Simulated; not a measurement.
# Guessed and relaxed cells of BRu₄

The guess for BRu₄ was made by a generator: species swapped into a database cell of FeCl4 (Cmmm, No. 65), with B on the Fe sites and Ru on the Cl sites. The dimensions are guesses.

start.cif

```cif
data_structure
_symmetry_space_group_name_H-M 'Cmmm'
_symmetry_Int_Tables_number 65
_cell_length_a 6.0283
_cell_length_b 7.2294
_cell_length_c 2.7466
_cell_angle_alpha 90.000
_cell_angle_beta 90.000
_cell_angle_gamma 90.000
_cell_volume 119.70
loop_
_atom_site_label
_atom_site_type_symbol
_atom_site_symmetry_multiplicity
_atom_site_Wyckoff_symbol
_atom_site_fract_x
_atom_site_fract_y
_atom_site_fract_z
_atom_site_occupancy
B1 B 2 c 0.50000 0.00000 0.50000 1
Ru1 Ru 4 j 0.50000 0.76726 0.50000 1
Ru2 Ru 4 g 0.28356 0.00000 0.00000 1
```

All numbers below come from DFT PBE, scalar-relativistic, plane waves, PAW. Cutoff 420 eV, Gaussian smearing, Γ-centred meshes. Cell and atoms relax first on a coarse mesh, the cell is then made exact in the group found at 0.06 to 0.08 Å, and last on a converged mesh; the steps can't lower the symmetry of their start. No spin polarisation.

end.cif

```cif
data_structure
_symmetry_space_group_name_H-M 'Cmmm'
_symmetry_Int_Tables_number 65
_cell_length_a 5.6864
_cell_length_b 7.9269
_cell_length_c 2.7963
_cell_angle_alpha 90.000
_cell_angle_beta 90.000
_cell_angle_gamma 90.000
_cell_volume 126.05
loop_
_atom_site_label
_atom_site_type_symbol
_atom_site_symmetry_multiplicity
_atom_site_Wyckoff_symbol
_atom_site_fract_x
_atom_site_fract_y
_atom_site_fract_z
_atom_site_occupancy
B1 B 2 c 0.50000 0.00000 0.50000 1
Ru1 Ru 4 j 0.50000 0.73761 0.50000 1
Ru2 Ru 4 g 0.22541 0.00000 0.00000 1
```

The symmetry stays Cmmm (No. 65). The volume per atom grows by 5.3 %, from 12.0 to 12.6 Å³. The shortest distance goes from 1.68 Å (B–Ru) to 2.08 Å (B–Ru).

```
Volume per atom                           : 12.60 Å³
Density                                   : 10.94 g/cm³
Energy over the elements                  : +0.03 eV/atom
Gap on the 8×8×12 mesh of the 5-atom cell : 0 eV (a metal)
```

The zero of energy is the elements' standard structures at the same level; no fitted shifts are applied. The formation energy is too near zero to say whether this cell lies below the elements.

The last run used Gaussian smearing of 0.10 eV. For metals, differences of a few meV/atom aren't resolved. Symmetry constrained the relaxation, so the result can be a saddle point. Another cell of the same search, in P6_3/mmc, lies 104 meV/atom lower, so this cell isn't the stable form at this level.

Wall-clock times, where recorded: PBE single point (5 atoms), 8.1 s; PBE cell relaxation (3 runs, 5 to 10 atoms), 14 to 64 s each. They ran on one thread of Intel Xeon 6975P-C (Granite Rapids). Launch command: `dft run input.yaml --threads 1 --pin off --max-ram 2560MiB --backend cpu --events-out ev --progress --plain --runs-dir out`. This isn't a like-for-like benchmark. The hosts were shared, so the times are rough. The program was a development build.
